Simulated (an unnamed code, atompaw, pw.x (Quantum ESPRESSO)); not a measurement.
# Equation-of-state test of one PAW (atompaw) potential (arsenic)

| Quantity | Value |
| --- | --- |
| Element | As |
| Generator | atompaw 4.2.0.5 |
| Type | PAW |
| Functional | PBE |
| Relativity | scalar-relativistic |
| Frozen core | [Ar] 3d10 |
| Valence charge | 5 |
| Reference configuration | 4s2 4p3 |
| Partial waves | 4s (bound): rc 2.50 bohr; 4s channel at 0.5 Ry: rc 2.50 bohr; 4p (bound): rc 2.40 bohr; 4p channel at 0.1 Ry: rc 2.40 bohr; 4d channel at 0.1 Ry: rc 2.50 bohr; 4d channel at 1.95 Ry: rc 2.50 bohr |
| Local potential | bessel scheme, radius 1.75 bohr |
| Core correction | smooth core density matched at 1.35 bohr |
| Augmentation charge | sinc compensation charge, radius 2.30 bohr; PAW radius 2.50 bohr; waves and projectors: custom polynom2 7 10 vanderbiltortho |

Atomic tests: cutoffs needed: 15 Ry and 30 Ry (the cutoffs (Ry, on a coarse ladder) from which the occupation-weighted sum of valence levels, in a spherical-Bessel basis at the reference potential, stays within 10 and 1 mRy of its value at 400 Ry); ghost test: no extra level below or beside the all-electron valence levels (s, p, d, f tested) (spherical-Bessel basis up to 400 Ry, 20 bohr box); lowest eigenvalue of the overlap operator: 0.80 (s channel).

Crystal test: fcc As in pw.x 7.5, no spin, 13³ k-points, Fermi–Dirac smearing 0.01 Ry, cutoffs 40/400 Ry. The reference is all-electron LAPW (unnamed code) with the same functional, mesh and smearing; V0 and B0 come from Birch–Murnaghan fits to the pressures at five volumes. Errors are pseudo minus all-electron; Δ is the rms difference of the E(V) curves that follow from these fits, minima aligned, over ±6 % about the mean V0. Mesh and smearing are coarse, so the numbers serve the comparison and aren't converged zero-temperature values; the lattice is a test structure that the element need not adopt.

| V (Å³/atom) | P all-electron (GPa) | P pseudo (GPa) |
| --- | --- | --- |
| 18.435 | 4.26 | 4.57 |
| 18.920 | 1.91 | 2.16 |
| 19.405 | -0.16 | 0.05 |
| 19.890 | -1.97 | -1.79 |
| 20.375 | -3.54 | -3.40 |

All-electron: a0 = 4.263 Å (V0 = 19.37 Å³/atom), B0 = 77.8 GPa.

Pseudopotential: mean pressure error (GPa): +0.22; a0 (Å): 4.267; a0 error (%): +0.09; B0 error (%): +0.9; Δ (meV/atom): 0.9.

**Question.** At the middle volume, how do free energy and pressure move when the wave cutoff is lowered (ecutrho held at 400 Ry)?

**Answer.**

```csv
cutoff (Ry),shift of F (meV/atom),shift of P (GPa)
18,+40.6,-0.83
24,+19.5,-0.20
32,+3.3,-0.16
```

The run at the middle volume (84 k-points, 7 iterations) took about 7 s on one core of a shared host (Intel(R) Xeon(R) 6975P-C, 192 threads, 378 GiB, load 78).
